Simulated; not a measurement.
Computed with DFT PBE, scalar-relativistic, plane waves, PAW. Settings: cutoff 420 eV, Γ-centred meshes spaced at most about 0.3 Å⁻¹, and about 0.25 Å⁻¹ or finer for metals (2π included), Gaussian smearing. No spin polarisation.

Temperature and zero-point effects are left out.

Compare these two cells of BaTlH5, each relaxed at this level.

1.

```
Ba Tl H
1.0
     4.01213    0.00000    0.00000
     0.00000    4.08249    0.00000
    -1.69145    0.00000    6.38671
Ba Tl H
1 1 5
Direct
  0.50000 0.04171 0.00000
  0.00000 0.75599 0.50000
  0.35306 0.55061 0.67772
  0.64694 0.55061 0.32228
  0.12719 0.03109 0.30731
  0.00000 0.52711 0.00000
  0.87281 0.03109 0.69269
```

2.

```
Ba Tl H
1.0
     3.69861    0.00000    0.00000
     0.00000    3.69861    0.00000
     0.00000    0.00000    6.99039
Ba Tl H
1 1 5
Direct
  0.00000 0.00000 0.00000
  0.00000 0.00000 0.50000
  0.50000 0.50000 0.00000
  0.50000 0.00000 0.31728
  0.00000 0.50000 0.31728
  0.50000 0.00000 0.68272
  0.00000 0.50000 0.68272
```

Question: Which form is favoured at zero pressure, and by what margin per atom?

Answer: Cell 1 is lower, by 252 meV/atom. Cell 1 has space group P2 (No. 3), 14.9 Å³/atom and a gap of 1.81 eV on its mesh; cell 2 has space group P4/mmm (No. 123), 13.7 Å³/atom and no gap. Counting H atoms around Ba and Tl (those within 1.25 times the shortest such distance or 1.15 times the sum of covalent radii; a plus sign parts nearer from farther groups), cell 1 has Ba 12, Tl 4 and cell 2 has Ba 4+8, Tl 8. The lower one is the more open, so pressure narrows the difference. Even the lower one lies +0.07 eV/atom against the reference forms of the elements (uncorrected), a margin that errors in the energy of the gaseous reference can exceed. Origin: cell 1, invented, then shaken at random and relaxed again; cell 2, invented.

These runs have no spin–orbit coupling, which can matter for Tl. Kohn–Sham gaps at this level usually fall short of measured ones. The missing spin–orbit coupling can work the other way here. With hydrogen, zero-point motion can shift such differences by 10 meV/atom or more. Cells relaxed within their symmetry can be saddle points.
